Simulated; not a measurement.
**Sb started at a second open point in zincblende GaSb, 65 atoms, charge −1**

All numbers come from an electronic-structure code (PAW, plane waves, no spin–orbit coupling) at the single k point (¼, ¼, ¼) without its symmetry partners. The atoms were relaxed with PBEsol in a fixed cell; other functionals are single points on those atoms unless said otherwise. The valence top and gap of the host come from its small cell on a dense mesh, with the band extrema sought between the mesh points, lined up by the mean potential, PBEsol gap 0.00 eV, r²SCAN gap 0.48 eV. The charge correction uses an assumed dielectric constant of 15.7.

Cell: a = 12.227 Å, b = 12.227 Å, c = 12.227 Å, α = 90.00°, β = 90.00°, γ = 90.00°.

Nearest atoms after relaxation, from the placed atom (for vacancies from the middle of the vacant sites): Ga at 2.77 Å, Ga at 2.78 Å, Ga at 2.78 Å, Sb at 2.81 Å, Sb at 2.82 Å, Sb at 2.82 Å, Ga at 3.45 Å.

Chemical potentials μ are those of reference phases of the elements at zero temperature by the same functional (the usual solids, diamond for C, grey Sn, and the molecules H2, N2, O2, F2, Cl2, Br2 and S8).

| functional | E(defect) − E(host) − Σ nμ + q·E_VBM (eV) | monopole (eV) | alignment (eV) | formation energy at E_F = VBM (eV) | moment (μB) | wall time, shared host |
| --- | --- | --- | --- | --- | --- | --- |
| PBEsol | 4.09 | 0.11 | -0.18 | 4.02 | 0 (no spin) | 12 s on NVIDIA GB200 (relaxation) |
| r²SCAN | 5.44 | 0.11 | -0.18 | 5.37 | 0 (no spin) | 6.5 s on NVIDIA GB200 |

Task: How does the monopole term follow by hand for this cubic cell?

Result: q²·α·e²/(4πε₀)/(2εL) with the Madelung constant α = 2.837 and e²/4πε₀ = 14.40 eV·Å: 1 × 2.837 × 14.40 / (2 × 15.7 × 12.227) = 0.11 eV.

r²SCAN one-electron levels near the gap (the ten most localised at most), from the host's valence top, not corrected for the charge's images:

```
level (eV)  spin  filling  atoms sharing it  element of the atom with most weight
     -0.30  both     2.00              58.5                                spread
     -0.30  both     2.00              58.5                                spread
      0.12  both     2.00               8.1                                    Sb
      0.78  both     2.00              56.4                                spread
```

The charge may sit partly in a band of the host, at the cell's one k point and not at the band edge; then the formation energy is too high and the charge correction doesn't apply as it stands.

All elements are taken at their own reference at once; growth conditions shift these energies, within the limits that competing phases set.

One k point and a cell of this size can leave errors of several tenths of an eV in such numbers.
